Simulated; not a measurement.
input.yaml:

```yaml
crystal:
  lattice:
    - [3.8618096342, 0.0, 0.0]
    - [0.0, 3.8618096342, 0.0]
    - [0.0, 0.0, 3.8618096342]
  atoms:
    - { symbol: Er, position: [0.0, 0.0, 0.0], spin: 2.58 }
    - { symbol: Te, position: [0.5, 0.5, 0.5] }
basis:
  ecutwfc: 420
  ecutrho_ratio: 4
kpoints:
  mp_grid: { grid: [10, 10, 10] }
  band_path:
    path:
      - [[0.0, 0.0, 0.0], [0.0, 0.5, 0.0], [0.5, 0.5, 0.0], [0.0, 0.0, 0.0], [0.5, 0.5, 0.5], [0.0, 0.5, 0.0]]
      - [[0.5, 0.5, 0.5], [0.5, 0.5, 0.0]]
    npoints: 14
hamiltonian:
  xc: pbe
scf:
  occupations: { method: gaussian, width: 0.05 }
  lower_state_search: "off"
  n_extra_bands: 14
output:
  forces: true
  stress: true
  eigenvalues: true
  populations: true
  hubbard: { sites: [{ species: Er, l: f }] }
  dos: { projected: true, de: 0.02 }
  bader: true
  write_density: true
  write_potential: true
  elf: true
  volumetric_format: npy
magnetization:
  spin_polarized: true
checkpoint:
  read: start.run
```

Launched as:
```sh
dft run input.yaml --threads 2 --pin off --max-ram 2662MiB --backend cpu --events-out ev --progress --plain --runs-dir out
```

The folder start.run holds the converged state of an earlier run on the same cell; the run starts from that state's density and uses only the symmetry operations that the state has.

This is a trial structure; measured cells of the compound in the Crystallography Open Database are in space group Fm-3m (rock salt).

Task: What will the run give?

Result: Pressure 0.0 GPa, gap on the mesh zero (metallic), site spin moments Er 2.35 μB (PBE, scalar-relativistic).

Output, machine lines left out:

```
checkpoint.read: the saved state is not known to keep all of this run's symmetry; the run is made under 12 of its 48 symmetry operations, on 116 k-points of its mesh in the place of 56
Er: projections on atomic orbitals take those of the free atom [Kr 4d10] 4f12 5s2 5p6 5d0 6s2, of charge +0.00 (hamiltonian.pseudopotentials.projection_atoms); the dataset's partial waves leave at most 1.3e-4 of an orbital's norm unspanned inside its sphere
scf.n_extra_bands = 14 over 19 filled bands (N_el = 38.0): the run solves 33 bands
Pseudopotentials: kind: paw
Pseudopotential: Er, paw, valence charge 22, recommended cutoff 420 eV (normal), Er.paw
Pseudopotential: Te, paw, valence charge 16, recommended cutoff 420 eV (normal), Te.paw
Crystal: 2 atoms, lattice volume = 57.593 Å³
Basis set: ecut = 420 eV, 1141 PW (Γ), exchange–correlation on 54×54×54 points (8 copies of the dense FFT grid, shifted against one another)
Bands: 33, of which v1, the nominal top of the filled ones, is band 19 counted from 1 (18 counted from 0)
Symmetry: 12 space group operations
k-points: 116 of 1000
Initial density: read from a saved state, or passed on in memory by an earlier SCF of this step, an earlier step, the calling program or the single point that the run made first
Starting moments: Σ|m| = 2.58 μB on 1 of 2 sites; this step starts from the density that it was given
Initial wavefunctions: pseudopotential atomic-orbital guess
Functional: x = pbe(κ = 0.804, μ = 0.21951), c = pbe(β = 0.06672)
iter 1 solved again at ethr=3.34e-8 eV; its pass at ethr=3.10e-3 eV (dr2=1.27e-5 eV) is discarded
```

SCF trace (energy estimate counted from the last row):
| iteration | ΔE (eV) | density residual (eV) | M (μB) |
| --- | --- | --- | --- |
| 1 | 0.000 | 2.59e-8 | 2.338 |
| 2 | 0.000 | 2.21e-7 | 2.338 |
| 3 | 0.000 | 7.61e-10 | 2.338 |

```
SCF 1 converged in 3 iterations: F = -19069.650141 eV  dr2 = 7.61e-10
NSCF: frozen V_eff on 86 k-points
SCF converged after 3 iterations
Magnetization: 2.3377 μB (20.1689 up, 17.8311 down)
Absolute magnetization: 2.3829 μB (∫|ρ↑−ρ↓|, with the PAW one-centre terms)
Per-site moments (μB) at R_I (Å): [(2.34861, 1.37958), (0.00389, 1.37958)]
Free energy (F): -19069.650141 eV
E sigma→0 (E₀):  -19069.639840 eV
Entropy (-TS):   -0.020602 eV (-10.301 meV/atom)
Fermi energy:    13.075453 eV
--- Forces (eV/Å), atoms counted from 1 ---
  atom   1  Er     0.00000000     0.00000000     0.00000000
  atom   2  Te     0.00000000     0.00000000     0.00000000
--- Stress (GPa, compression-positive) ---
        0.006818      -0.113685      -0.113685
       -0.113685       0.006818      -0.113685
       -0.113685      -0.113685       0.006818
  P = ⅓ Tr σ = 0.0068 GPa (0.068 kbar)
--- Löwdin populations: 2 sites ---
  site symbol       q [e]    m [muB]
     0     Er     22.0336     2.3164
     1     Te     15.9047     0.0182
--- Bader charges: 2 sites ---
  site symbol  charge [e]  shift [e]    m [muB]
     0     Er      1.3519     0.0000     2.3442
     1     Te     -1.3519     0.0000    -0.0064
  estimated error of the sums over rays = 2.0e-4 e
--- Occupation matrices: 1 shell (Löwdin-built; ε = 2.00e-2, provisional) ---
  Er0 f_4F up     Tr n = 6.9913  λ = 0.998 0.998 0.998 0.999 0.999 0.999 0.999
  Er0 f_4F dn     Tr n = 4.6779  λ = 0.071 0.311 0.311 0.992 0.997 0.997 0.998
```

Run time: 36 s on 2 threads of Arm Neoverse N1, on a shared host, peak memory 0.56 GiB.

Without a U the open 4f shell is pinned at the Fermi level, an artefact: in the real crystal it splits into occupied and empty levels away from it, and its large orbital moment is missing here. For elements this heavy, spin–orbit coupling would shift levels and gaps; it isn't included here. The run wasn't fully tested for a lower electronic state. The order of the orbitals lowers the symmetry, along an axis that is one of several equivalent ones. Site moments are of spin, integrated over atomic spheres. The run holds 0.7 f electrons more on Er than the trivalent ion has, so it is between trivalent and divalent here. In such compounds it is trivalent as a rule, so this state is likely an artefact, and the extra f charge swells the ion. No antiparallel order was tried.

A lower state of the open shells can't be excluded, and forces and pressures are less sure for it.
